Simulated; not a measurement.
```
CELL_PARAMETERS angstrom
0.00000 2.93000 2.93000
2.93000 0.00000 2.93000
2.93000 2.93000 0.00000
ATOMIC_POSITIONS crystal
Bi 0.00000 0.00000 0.00000
F 0.25000 0.25000 0.25000
F 0.50000 0.50000 0.50000
F 0.75000 0.75000 0.75000
```

```yaml
orbitals: PBE
datasets: hard PAW set made for 700 eV
k_mesh: 4×4×4
empty_bands: 132
response_cutoff: 200 eV
wave_cutoff: 700 eV
frequencies: contour deformation
q_→_0_term: the completed-sum build's own treatment
band_sums: completed
spin-orbit_coupling: off
```

Program: an electronic-structure code. The Kohn-Sham gap (from k = (0.25, -0.5, -0.25) to k = (0, 0.25, 0.25)) is 3.82 eV.

**Question.** What G0W0 gap follows between the same band edges?

**Answer.** 5.69 eV, a change of +1.87 eV. The valence edge moves by -1.69 eV (Z = 0.69) and the conduction edge by +0.18 eV (Z = 0.82).

This ran on a trial build of the method. The cell is a model at fixed atoms and needn't be the relaxed known crystal. Points k are given in fractions of the reciprocal vectors. The mesh is coarse, so these are values at the stated settings, not converged ones. The response is still cut, so the gap isn't quite at its basis limit. The build that completes the sums treats q → 0 its own way, which shifts gaps on a coarse mesh by up to tenths of an eV. The gap is read on the mesh, and the crystal's band edges can lie off it.
